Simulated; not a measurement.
# RbBr: a single-point run

The task is a single-point run on RbBr. The structure is shown as the input types it.

Method: density functional or hybrid calculation with the settings of its input, plane waves (as first typed).

3 further runs of the same task are left out: 1 for a known fault of the program, 2 that didn't finish.

**1. The structure to begin with**

The structure is cubic, space group Fm-3m (No. 225). Conventional cell: a = 6.922 Å, b = 6.922 Å, c = 6.922 Å, α = 90.00°, β = 90.00°, γ = 90.00°. Around Rb (site symmetry m-3m) lie 6 Br at 3.46 Å. Br (site symmetry m-3m) is surrounded by 6 Rb at 3.46 Å.

Structure file:

```xyz
2
Lattice="0.0000 3.4608 3.4608 3.4608 0.0000 3.4608 3.4608 3.4608 0.0000" Properties=species:S:1:pos:R:3 pbc="T T T"
Rb    0.0000    0.0000    0.0000
Br    3.4608    3.4608    3.4608
```

**2. Input and run**

input.yaml

```yaml
crystal:
  lattice:
    - [0.0, 3.4608260907, 3.4608260907]
    - [3.4608260907, 0.0, 3.4608260907]
    - [3.4608260907, 3.4608260907, 0.0]
  atoms:
    - { symbol: Rb, position: [0.0, 0.0, 0.0] }
    - { symbol: Br, position: [0.5, 0.5, 0.5] }
kpoints:
  mp_grid: { grid: [4, 4, 4] }
hamiltonian:
  xc: hse06
scf:
  occupations: { method: fixed }
  n_extra_bands: 4
  max_iter: 98
output:
  forces: true
  stress: true
  eigenvalues: true
basis:
  ecutwfc: 120
```

Launch:

```bash
dft run input.yaml --threads 4 --pin off --max-ram 3686MiB --backend cpu --events-out ev --progress --plain --runs-dir out
```

What happens when this is run?

The run converged and reported no error, with warnings (cutoff below recommended, stress exchange threshold loose, stress scf threshold loose). Its log warns: «basis.ecutwfc = 120 eV is below the records' recommended 420 eV ...»

In the input, basis.ecutwfc is 120. The basis cutoff is far too low: the plane waves can't represent the orbitals near the cores. The potentials' recommended cutoff is 420 eV.

To check: delete basis.ecutwfc (the default then holds).

Time and hardware: of two timed runs behind this (inputs of 2 atoms), the shorter took 5.8 s of wall time and the longer 26 s, on 4 threads (processor not recorded). Of these: HSE06 single point, 26 s. The program was a development build.
